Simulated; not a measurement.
A simulated pattern of a form of Fe₂S₃. Kinematic powder pattern with Cu Kα radiation (1.5418 Å), neutral-atom form factors and the Lorentz–polarisation factor, no thermal motion; peaks from 8° to 90° over 1 % of the strongest.

| 2θ (°) | d (Å) | I (%) |
| --- | --- | --- |
| 9.95 | 8.891 | 100 |
| 19.97 | 4.445 | 15 |
| 30.16 | 2.964 | 1.4 |
| 31.41 | 2.849 | 9.5 |
| 31.82 | 2.813 | 16 |
| 34.95 | 2.567 | 16 |
| 37.50 | 2.398 | 23 |
| 40.58 | 2.223 | 13 |
| 44.10 | 2.054 | 9.5 |
| 47.99 | 1.896 | 36 |
| 52.20 | 1.752 | 3.7 |
| 55.91 | 1.645 | 22 |
| 56.94 | 1.617 | 6.0 |
| 59.98 | 1.542 | 3.6 |
| 61.47 | 1.508 | 1.8 |
| 62.70 | 1.482 | 2.0 |
| 65.78 | 1.420 | 1.7 |
| 66.51 | 1.406 | 6.6 |
| 67.66 | 1.385 | 1.9 |
| 69.28 | 1.356 | 3.3 |
| 71.33 | 1.322 | 2.0 |
| 73.82 | 1.284 | 1.8 |
| 74.74 | 1.270 | 2.4 |
| 76.71 | 1.242 | 8.2 |
| 77.40 | 1.233 | 1.2 |
| 88.90 | 1.101 | 4.3 |

The cell is a computed one, relaxed with DFT PBE, scalar-relativistic, plane waves, PAW, from a structure search; it needn't be the ground state.

Question: Give the space group, the cell and the sites.

Answer: Space group P6_3/mmc (No. 194), hexagonal, a = 3.289 Å, c = 17.782 Å. Fe is surrounded by 6 S at 2.24–2.35 Å and 1 Fe at 2.77 Å; around S on a site of symmetry 3m lie 3 Fe at 2.24 Å; around S on a site of symmetry -6m2 lie 6 Fe at 2.35 Å.

```cif
data_structure
_symmetry_space_group_name_H-M 'P6_3/mmc'
_symmetry_Int_Tables_number 194
_cell_length_a 3.2891
_cell_length_b 3.2891
_cell_length_c 17.7815
_cell_angle_alpha 90.000
_cell_angle_beta 90.000
_cell_angle_gamma 120.000
_cell_volume 166.60
loop_
_atom_site_label
_atom_site_type_symbol
_atom_site_symmetry_multiplicity
_atom_site_Wyckoff_symbol
_atom_site_fract_x
_atom_site_fract_y
_atom_site_fract_z
_atom_site_occupancy
Fe1 Fe 4 f 0.33333 0.66667 0.32800 1
S1 S 4 f 0.33333 0.66667 0.60546 1
S2 S 2 b 0.00000 0.00000 0.25000 1
```

This is the computed cell; others can give like lines.

Weakly bound directions are ill-defined at this level, which has no dispersion term. No Hubbard U is applied to the 3d shell of Fe.

One of the runs behind this, the PBE cell relaxation (10 atoms in its input), took 8.5 min of wall time on one thread of Arm Neoverse V1, with a peak memory of 0.83 GiB. Command: `dft run input.yaml --threads 1 --pin off --max-ram 2560MiB --backend cpu --events-out ev --progress --plain --runs-dir out`. The host was shared, and the program was a development build.
